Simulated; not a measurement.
YGa3N4, ordered on the wurtzite lattice (Cm) with 8 atoms a cell, relaxed with r2SCAN. Space group Cm (No. 8), monoclinic; conventional cell a = 12.177 Å, b = 3.335 Å, c = 5.794 Å, β = 117.9°, 12.99 Å³ an atom. Ga has 4 N at 1.96–2.09 Å; Ga has 4 N at 1.92–2.06 Å; N has 3 Ga at 1.96–1.97 Å and 1 Y at 2.21 Å; N has 4 Ga at 2.04–2.09 Å; Ga has 4 N at 1.92–2.04 Å; Y has 4 N at 2.14–2.22 Å; N has 2 Ga at 1.92 Å and 2 Y at 2.14 Å; N has 3 Ga at 1.98–1.99 Å and 1 Y at 2.22 Å.

```cif
data_structure
_symmetry_space_group_name_H-M 'Cm'
_symmetry_Int_Tables_number 8
_cell_length_a 12.1766
_cell_length_b 3.3353
_cell_length_c 5.7940
_cell_angle_alpha 90.000
_cell_angle_beta 117.936
_cell_angle_gamma 90.000
_cell_volume 207.89
loop_
_atom_site_label
_atom_site_type_symbol
_atom_site_symmetry_multiplicity
_atom_site_Wyckoff_symbol
_atom_site_fract_x
_atom_site_fract_y
_atom_site_fract_z
_atom_site_occupancy
Ga1 Ga 2 a 0.50752 0.50000 0.68090 1
Ga2 Ga 2 a 0.74673 0.00000 0.08499 1
N1 N 2 a 0.68935 0.50000 0.88252 1
N2 N 2 a 0.93808 0.00000 0.27563 1
Ga3 Ga 2 a 0.99466 0.50000 0.15669 1
Y1 Y 2 a 0.74724 0.50000 0.57411 1
N3 N 2 a 0.67293 0.00000 0.31353 1
N4 N 2 a 0.95349 0.50000 0.78163 1
```

The questions ask for values computed with a PAW code on this geometry. No spin polarisation and no zero-point or thermal motion; the cell was built from a prototype and may be hypothetical.

(1) Is there a gap with PBE, and of what kind?

(2) What does r2SCAN give for the gap (8×8×6 mesh)?

(3) What does PBE0 give for the gap (4×4×4 mesh)?

Answers

(1) The PBE gap is indirect, 1.34 eV (A to Γ), below the direct gap of 1.69 eV at Γ.

(2) r2SCAN gives an indirect gap of 1.72 eV, from A to Γ; the least direct gap is 2.07 eV at Γ. The gap differs by +0.38 eV from PBE's.

(3) With PBE0 the valence top lies at A and the conduction bottom at Γ, 3.20 eV higher; the smallest vertical gap, at Γ, is 3.50 eV. The gap differs by +1.86 eV from PBE's.

The meshes of the hybrids are coarse, so their gaps aren't converged to the digits shown.

Wall time of the runs with 8 atoms in the input: PBE band structure, 20 s; r2SCAN single point, 30 s; r2SCAN relaxation, 95 s; PBE relaxation, 1.8 min; PBE0 single point, 2.4 min. They ran on 4 threads of Arm Neoverse V1. Launch command: `dft run input.yaml --threads 4 --pin off --max-ram 6451MiB --backend cpu --events-out ev --progress --plain --runs-dir out`. The times give a sense of scale, and aren't a controlled comparison. The hosts were shared with other jobs. The program was a development build.
